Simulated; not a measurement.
Method: DFT PBE, scalar-relativistic, plane waves, PAW. All cells share a 420 eV cutoff and Γ-centred k meshes spaced at most about 0.3 Å⁻¹ (about 0.25 or finer for metals, 2π included). No spin polarisation.

Temperature and zero-point effects are left out.

Problem. Which of these relaxed structures of Li2Si2Au3 is the lowest in energy?
A. Space group Cmmm (No. 65), orthorhombic, a = 8.058 Å, b = 8.846 Å, c = 3.364 Å. Li has 6 Au at 2.80–2.90 Å, 2 Si at 2.90 Å, 2 Si at 3.13 Å and 3 Li at 3.34–3.36 Å; Si is surrounded by 6 Au at 2.63–2.65 Å, 2 Li at 2.90 Å, 2 Li at 3.13 Å and 2 Si at 3.36 Å; Au on a site of symmetry 2/m has 4 Si at 2.63 Å, 4 Li at 2.80 Å, 2 Au at 2.99 Å and 2 Au at 3.36 Å; around Au on a site of symmetry mmm lie 4 Si at 2.65 Å, 4 Li at 2.90 Å, 4 Au at 2.99 Å and 2 Au at 3.36 Å.
B. Space group P-4m2 (No. 115), tetragonal, a = 4.306 Å, c = 6.204 Å. Li is surrounded by 2 Au at 2.58 Å, 4 Au at 2.73 Å, 5 Si at 2.93–3.05 Å and 1 Si at 3.27 Å; around Si lie 6 Au at 2.63–2.67 Å, 5 Li at 2.93–3.05 Å and 1 Li at 3.27 Å; around Au on its first site lie 4 Si at 2.67 Å, 4 Li at 2.73 Å and 6 Au at 3.04–3.10 Å; around Au on its second site lie 4 Li at 2.58 Å, 4 Si at 2.63 Å and 2 Au at 3.10 Å; 1 more site not described.

Solution. B. The other, A, lies 24 meV/atom higher. Counting Au or Li atoms around Si (for each partner element, those within 1.25 times its shortest distance or 1.15 times the sum of covalent radii, where it is the nearest in units of that sum or under 1.3; a plus sign parts groups by distance over the sum of covalent radii): B has Si 6+6; A has Si 6+4. Both come from invented guesses. The lowest form computed isn't among them: it has space group C2/m (No. 12), 17.7 Å³/atom and lies 66 meV/atom below the best shown.

For metals, differences of a few meV/atom aren't resolved. These runs have no spin–orbit coupling, which can matter for Au. Cells relaxed within their symmetry can be saddle points. Some structure types and database cells were kept out of the candidates from the start, so a known form may be missing.
